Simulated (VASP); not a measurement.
# Zr: relaxation of the cell

Zr, P6_3/mmc (no. 194), 2 atoms in the cell. LDA; PAW potentials Zr_sv (LDA set).

The cell is changed on purpose: volume scaled by 1.1.

What the run is for: cell; Relaxation passes: 3.

## Input

INCAR.step1:
```
SYSTEM = Zr
  GGA = CA
  ISMEAR = 1
  SIGMA = 0.05
  LWAVE = .False.
  LCHARG = .False.
  NSW = 80
  PREC = Accurate
  LASPH = .True.
  LREAL = .False.
  ALGO = Normal
  EDIFF = 1E-7
  NELM = 120
  GGA_COMPAT = .False.
  IBRION = 2
  ISIF = 3
  EDIFFG = -0.002
  NELMIN = 4
  ENCUT = 650
  KPAR = 4
  POTIM = 0.5
```

INCAR.step4, as INCAR.step1 but for:
```
- NSW = 80
- IBRION = 2
- ISIF = 3
- EDIFFG = -0.002
- NELMIN = 4
- POTIM = 0.5
+ ISIF = 2
```

KPOINTS:
```
Automatic mesh
0
Gamma
  13 13 7
  0 0 0
```

POSCAR.step1:
```
Zr
1.0
    3.3363293332      0.0000000000      0.0000000000
   -1.6681646666      2.8893459579      0.0000000000
    0.0000000000      0.0000000000      5.3131457543
Zr
2
Direct
    0.6666666667      0.3333333333      0.7500000000
    0.3333333333      0.6666666667      0.2500000000
```

Commands (each step's output is kept before the next begins):
```
cat potpaw_LDA.64/Zr_sv/POTCAR > POTCAR
cp INCAR.step1 INCAR
cp POSCAR.step1 POSCAR
mpirun -np 4 vasp_std > vasp.out
cp CONTCAR POSCAR
mpirun -np 4 vasp_std > vasp.out
cp CONTCAR POSCAR
mpirun -np 4 vasp_std > vasp.out
cp CONTCAR POSCAR
cp INCAR.step4 INCAR
mpirun -np 4 vasp_std > vasp.out
```

## Result

- Volume (A^3): 43.603
- Pressure left (GPa): 0.01
- Ionic steps: 12
- SCF steps in all: 121

Ionic steps, the passes one after another, each with its plane waves set up anew:

| Step | Energy (eV) | Volume (A^3/atom) | Pressure (GPa) | SCF steps |
|---|---|---|---|---|
| 1 | -18.24561 | 25.6089 | -12.70 | 12 |
| 2 | -18.24547 | 18.7961 | 19.84 | 10 |
| 3 | -18.58057 | 21.9136 | -0.42 | 11 |
| 4 | -18.58082 | 21.8328 | -0.04 | 8 |
| 5 | -18.58071 | 21.7613 | 0.30 | 8 |
| 6 | -18.58156 | 21.8762 | -0.27 | 7 |
| 7 | -18.58158 | 21.8988 | -0.38 | 7 |
| 8 | -18.58213 | 21.8255 | -0.07 | 7 |
| 9 | -18.58215 | 21.8076 | -0.00 | 6 |
| 10 | -18.58161 | 21.8076 | -0.01 | 13 |
| 11 | -18.58161 | 21.8014 | 0.01 | 6 |
| 12 | -18.58161 | 21.8014 | 0.01 | 13 |

The volume after each pass is 21.8076, 21.8014, 21.8014 A^3/atom.

VASP 6.6.1 took 195 s on 4 cores (Intel Xeon Platinum 8259CL @ 2.50GHz (Skylake/Cascade Lake)), a shared host.
